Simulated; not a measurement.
Structure: an ordered 8-atom cell of LaY₃N₄ on the wurtzite lattice (P3m1) (it has left that coordination), at its r2SCAN minimum. Space group P3m1 (No. 156), trigonal; conventional cell a = 4.047 Å, c = 10.367 Å, 18.38 Å³ an atom. Y is surrounded by 4 N at 2.29–2.34 Å; Y is surrounded by 5 N at 2.34–2.61 Å; Y is surrounded by 5 N at 2.32–2.57 Å; La is surrounded by 4 N at 2.36–2.65 Å; N is surrounded by 5 Y at 2.29–2.61 Å; N is surrounded by 1 Y at 2.34 Å and 3 La at 2.36 Å; N is surrounded by 4 Y at 2.32–2.34 Å; N is surrounded by 4 Y at 2.34–2.57 Å and 1 La at 2.65 Å.

```
CELL_PARAMETERS angstrom
4.04653 0.00000 0.00000
-2.02326 3.50440 0.00000
0.00000 0.00000 10.36725
ATOMIC_POSITIONS crystal
Y 0.33333 0.66667 0.99379
Y 0.33333 0.66667 0.46611
Y 0.66667 0.33333 0.22791
La 0.66667 0.33333 0.72484
N 0.33333 0.66667 0.21422
N 0.33333 0.66667 0.69145
N 0.66667 0.33333 0.45137
N 0.66667 0.33333 0.98030
```

4 runs of the program on this cell differ in the functional (and in the settings that go with it). Levels are in eV from each run's valence top; v1 is the last filled band, c1 the first empty one.

Run A, mean stress -1.0 GPa (compression positive):
```tsv
point	v4	v3	v2	v1	c1	c2
Γ	-1.92	-1.92	-1.12	-0.20	3.43	4.92
M	-1.00	-0.71	-0.68	-0.48	4.00	4.36
K	-1.30	-0.83	-0.75	-0.16	3.16	3.49
A	-2.00	-1.72	-1.59	-1.17	3.86	4.16
L	-1.06	-0.93	-0.82	-0.43	4.17	4.72
H	-1.32	-1.26	-1.04	0.00	3.34	3.63
```

Run B, mean stress 0.0 GPa (compression positive):
```tsv
point	v4	v3	v2	v1	c1	c2
Γ	-1.80	-1.80	-0.99	-0.25	2.14	3.40
M	-0.91	-0.70	-0.67	-0.45	2.57	2.90
K	-1.23	-0.76	-0.74	-0.17	1.86	2.13
A	-1.81	-1.63	-1.42	-1.11	2.51	2.82
L	-1.01	-0.90	-0.78	-0.41	2.72	3.29
H	-1.26	-1.17	-0.98	0.00	2.01	2.23
```

Run C, mean stress +0.7 GPa (compression positive):
```tsv
point	v4	v3	v2	v1	c1	c2
Γ	-1.69	-1.69	-0.92	-0.18	1.82	3.06
M	-0.85	-0.64	-0.63	-0.41	2.31	2.56
K	-1.15	-0.70	-0.69	-0.19	1.63	1.87
A	-1.72	-1.55	-1.35	-1.07	2.22	2.50
L	-0.92	-0.85	-0.72	-0.37	2.46	2.96
H	-1.18	-1.10	-0.95	0.00	1.77	1.95
```

Run D, mean stress -1.1 GPa (compression positive):
```tsv
point	v4	v3	v2	v1	c1	c2
Γ	-1.90	-1.90	-1.10	-0.22	2.75	4.22
M	-0.99	-0.70	-0.69	-0.47	3.29	3.63
K	-1.29	-0.82	-0.74	-0.16	2.46	2.78
A	-1.97	-1.71	-1.57	-1.16	3.17	3.47
L	-1.05	-0.93	-0.81	-0.43	3.45	3.99
H	-1.31	-1.23	-1.02	0.00	2.64	2.91
```

**Question.** Match the runs to PBE, r2SCAN, HSE06, PBE0.

**Answer.** A is PBE0, B is r2SCAN, C is PBE, D is HSE06. In order of the gap: PBE 1.63, r2SCAN 1.86, HSE06 2.46, PBE0 3.16 eV. The stress vanishes for r2SCAN, which relaxed the cell.

These are computed values for a spin-unpolarised cell that may be hypothetical; none is a measurement.

The runs are scalar-relativistic, without spin-orbit coupling.

The program warns that its thresholds are loose for a hybrid's stress.

The meshes of the hybrids are coarse, so their gaps aren't converged to the digits shown.

Wall-clock times with 8 atoms in the input: PBE band structure, 4.5 s; r2SCAN single point, 5.9 s; r2SCAN relaxation, 12 s; PBE relaxation, 15 s; HSE06 single point, 62 s; PBE0 single point, 62 s. They ran on 4 threads of AMD EPYC 9R45 (Zen 5). Launch command: `dft run input.yaml --threads 4 --pin off --max-ram 6451MiB --backend cpu --events-out ev --progress --plain --runs-dir out`. This isn't a like-for-like benchmark. The hosts were shared with other jobs. The program was a development build.
